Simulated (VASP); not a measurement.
# Settings for BN: band gap

BN, P6_3/mmc (no. 194), 4 atoms in the cell. TB-mBJ; PAW potentials N, B (PBE set). VASP 6.6.1.

Wanted: smallest gap over path and mesh within 0.02 eV; direct gap, path and mesh within 0.02 eV.

POSCAR:
```
BN
1.0
    2.4982400000      0.0000000000      0.0000000000
   -1.2491200000      2.1635393048      0.0000000000
    0.0000000000      0.0000000000      6.6357000000
N B
2 2
Direct
    0.6666666667      0.3333333333      0.2500000000
    0.3333333333      0.6666666667      0.7500000000
    0.6666666667      0.3333333333      0.7500000000
    0.3333333333      0.6666666667      0.2500000000
```

The series start from ENCUT (eV): 520; k mesh: 8 x 8 x 4; PREC: Accurate; LASPH: yes; EDIFF (eV): 1e-6; mixing and start: Broyden, LMIXTAU. Each series keeps the choices made before it, and each single choice may use up half of a tolerance. Times cover all steps of a run.

## ENCUT (eV)

| ENCUT (eV) | Smallest gap over path and mesh (eV) | Direct gap, path and mesh (eV) | Time (s) |
|---|---|---|---|
| 300 | 6.014 | 6.379 | 15 |
| 350 | 6.010 | 6.412 | 16 |
| 400 | 6.024 | 6.411 | 15 |
| 450 | 6.025 | 6.407 | 25 |
| 520 | 6.028 | 6.409 | 29 |
| 600 | 6.030 | 6.410 | 26 |
| 700 | 6.029 | 6.410 | 35 |
| 800 | 6.028 | 6.409 | 44 |
| 900 | 6.028 | 6.409 | 50 |
| 1000 | 6.029 | 6.409 | 68 |
| 1200 (reference) | 6.029 | 6.409 | 84 |

Chosen: 400, the loosest value from which every tighter one stays within half of the tolerance.

## k mesh

| k mesh | Smallest gap over path and mesh (eV) | Direct gap, path and mesh (eV) | Time (s) |
|---|---|---|---|
| 4 x 4 x 2 | 6.039 | 6.408 | 13 |
| 6 x 6 x 2 | 6.041 | 6.411 | 15 |
| 8 x 8 x 4 | 6.024 | 6.411 | 15 |
| 10 x 10 x 4 | 6.001 | 6.411 | 19 |
| 14 x 14 x 6 (reference) | 6.010 | 6.411 | 30 |

Chosen: 10 x 10 x 4.

## PREC

| PREC | Smallest gap over path and mesh (eV) | Direct gap, path and mesh (eV) | Time (s) |
|---|---|---|---|
| Low | 6.023 | 6.434 | 15 |
| Normal | 6.011 | 6.422 | 12 |
| Accurate (reference) | 6.001 | 6.411 | 19 |

Chosen: Accurate; the one before it in the list is off by more than half of the tolerance.

## LASPH

| LASPH | Smallest gap over path and mesh (eV) | Direct gap, path and mesh (eV) | Time (s) |
|---|---|---|---|
| no | 6.148 | 6.550 | 15 |
| yes (reference) | 6.001 | 6.411 | 19 |

Chosen: yes; the one before it in the list is off by more than half of the tolerance.

## EDIFF (eV)

| EDIFF (eV) | Smallest gap over path and mesh (eV) | Direct gap, path and mesh (eV) | Time (s) |
|---|---|---|---|
| 0.0001 | 6.001 | 6.411 | 16 |
| 1e-5 | 6.001 | 6.411 | 18 |
| 1e-6 | 6.001 | 6.411 | 19 |
| 1e-7 (reference) | 6.001 | 6.411 | 22 |

Chosen: 0.0001.

## Mixing and start

| Mixing and start | Smallest gap over path and mesh (eV) | Direct gap, path and mesh (eV) | Time (s) |
|---|---|---|---|
| Broyden, LMIXTAU | 6.001 | 6.411 | 16 |
| LMIXTAU off | 6.001 | 6.411 | 25 |
| IMIX 1, AMIX 0.2 | 6.001 | 6.411 | 41 |
| IMIX 1, AMIX 0.4 | 6.001 | 6.411 | 18 |
| AMIX 0.2 | 6.000 | 6.410 | 12 |
| ALGO Fast | 6.001 | 6.411 | 19 |
| no PBE start | 6.001 | 6.412 | 23 |

Chosen: Broyden, LMIXTAU; no other choice that stays within half of the tolerance saves 30 % of the time.

## All choices together

| Input | Smallest gap over path and mesh (eV) | Direct gap, path and mesh (eV) | Time (s) |
|---|---|---|---|
| program defaults, coarse mesh (naive) | 6.197 | 6.559 | 6.1 |
| chosen settings | 6.001 | 6.411 | 16 |
| reference settings throughout | 6.014 | 6.409 | 189 |

The tolerance is met.

## The input

INCAR.step1:
```
SYSTEM = BN
PREC     = Accurate       ! precision mode
ENCUT    = 400            ! plane-wave cutoff, eV
EDIFF    = 1E-5           ! SCF threshold, eV
ISMEAR   = 0              ! smearing method
SIGMA    = 0.02           ! smearing width, eV
LREAL    = .FALSE.        ! projectors in reciprocal space
LASPH    = .TRUE.         ! aspherical terms in the spheres
GGA_COMPAT= .FALSE.      
ALGO     = Normal         ! electronic algorithm
NELM     = 150            ! most SCF steps
ISIF     = 2              ! what is computed and relaxed
LWAVE    = .TRUE.         ! write WAVECAR
LCHARG   = .FALSE.        ! write CHGCAR
GGA      = PE             ! functional
NBANDS   = 16             ! bands
KPAR     = 4             
```

INCAR.step2, as INCAR.step1 but for:
```
- EDIFF = 1E-5
- NELM = 150
- ISIF = 2
- LWAVE = .TRUE.
- GGA = PE
+ EDIFF = 1E-4
+ NELM = 300
+ ISIF = 0
+ LWAVE = .FALSE.
+ ISTART = 1
+ METAGGA = MBJ
+ LMIXTAU = .TRUE.
```

KPOINTS:
```
Automatic mesh
0
Gamma
  10 10 4
  0 0 0
```

KPOINTS_OPT:
```
path GMKGALHA,LM,KH
4
line-mode
reciprocal
 0.0000000000  0.0000000000  0.0000000000  G
 0.5000000000  0.0000000000  0.0000000000  M

 0.5000000000  0.0000000000  0.0000000000  M
 0.3333333333  0.3333333333  0.0000000000  K

 0.3333333333  0.3333333333  0.0000000000  K
 0.0000000000  0.0000000000  0.0000000000  G

 0.0000000000  0.0000000000  0.0000000000  G
 0.0000000000  0.0000000000  0.5000000000  A

 0.0000000000  0.0000000000  0.5000000000  A
 0.5000000000  0.0000000000  0.5000000000  L

 0.5000000000  0.0000000000  0.5000000000  L
 0.3333333333  0.3333333333  0.5000000000  H

 0.3333333333  0.3333333333  0.5000000000  H
 0.0000000000  0.0000000000  0.5000000000  A

 0.5000000000  0.0000000000  0.5000000000  L
 0.5000000000  0.0000000000  0.0000000000  M

 0.3333333333  0.3333333333  0.0000000000  K
 0.3333333333  0.3333333333  0.5000000000  H
```

Commands (each step's output is kept before the next begins):
```
cat potpaw_PBE.64/N/POTCAR potpaw_PBE.64/B/POTCAR > POTCAR
cp INCAR.step1 INCAR
mpirun -np 4 vasp_std > vasp.out
cp INCAR.step2 INCAR
mpirun -np 4 vasp_std > vasp.out
```

Limits: With a threshold this loose another algorithm can end at slightly other gaps.

The chosen input took VASP 6.6.1 16 s on 4 cores (Intel Xeon Platinum 8259CL @ 2.50GHz (Skylake/Cascade Lake)), a shared host.

## An input that fails: ICHARG 11

VASP's message: ERROR: charge density could not be read from file CHGCAR for ICHARG>10.

Changes against the starting input:
```
(step 2)
+ ICHARG = 11
```
